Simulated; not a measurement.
# YAs: relaxation of cell and atoms

Level of theory: DFT, PBE, PAW with the program's default frozen-core files, scalar-relativistic.

Command: `dft run input.yaml --threads 1 --pin off --max-ram 2048MiB --backend cpu --events-out ev --progress --plain --runs-dir out` The run took about 11 s on 1 thread of a shared machine.

```yaml
crystal:
  lattice:
    - [0.0, 2.8724465921, 2.8724465921]
    - [2.8724465921, 0.0, 2.8724465921]
    - [2.8724465921, 2.8724465921, 0.0]
  atoms:
    - { symbol: "Y", position: [0.0, 0.0, 0.0] }
    - { symbol: As, position: [0.5, 0.5, 0.5] }
kpoints:
  mp_grid: { grid: [11, 11, 11] }
scf:
  occupations: { method: fermi_dirac, width: 0.05 }
hamiltonian:
  xc: pbe
  pseudopotentials: { kind: paw }
output:
  forces: true
  stress: true
relax:
  f_tol: 0.005
  max_steps: 80
  cell: {}
```

The cell is built from the rocksalt type as a first guess.

The cutoff is 420 eV; energies and pressures of the walk include the program's estimate of the Pulay term.

Each frame lists the cell vectors (Å), then Cartesian positions (Å); symmetry keeps all forces zero. Free energies count from the first step, -8707.9250 eV.

The walk took 5 evaluations in all; steps that aren't listed are left out.

Step 1: E = 0.0 meV, P = 3.46 GPa

```
cell 0.0000 2.8724 2.8724 2.8724 0.0000 2.8724 2.8724 2.8724 0.0000
Y     0.0000    0.0000    0.0000
As    2.8724    2.8724    2.8724
```

Step 2: E = +6.4 meV, P = -3.39 GPa, step rejected

```
cell 0.0000 2.9605 2.9605 2.9605 0.0000 2.9605 2.9605 2.9605 0.0000
Y     0.0000    0.0000    0.0000
As    2.9605    2.9605    2.9605
```

Step 3: E = -20.8 meV, P = -0.23 GPa

```
cell 0.0000 2.9156 2.9156 2.9156 0.0000 2.9156 2.9156 2.9156 0.0000
Y     0.0000    0.0000    0.0000
As    2.9156    2.9156    2.9156
```

(1) How does the relaxation end?

Results:

(1) It converges, with a = 5.826 Å, b = 5.826 Å, c = 5.826 Å, α = 90.00°, β = 90.00°, γ = 90.00° (conventional cell, space group Fm-3m). The last solve (on a basis chosen afresh for the final cell, so its energy is not quite comparable) gives E = -21.1 meV, P = -0.01 GPa:
```
cell 0.0000 2.9128 2.9128 2.9128 0.0000 2.9128 2.9128 2.9128 0.0000
Y     0.0000    0.0000    0.0000
As    2.9128    2.9128    2.9128
```
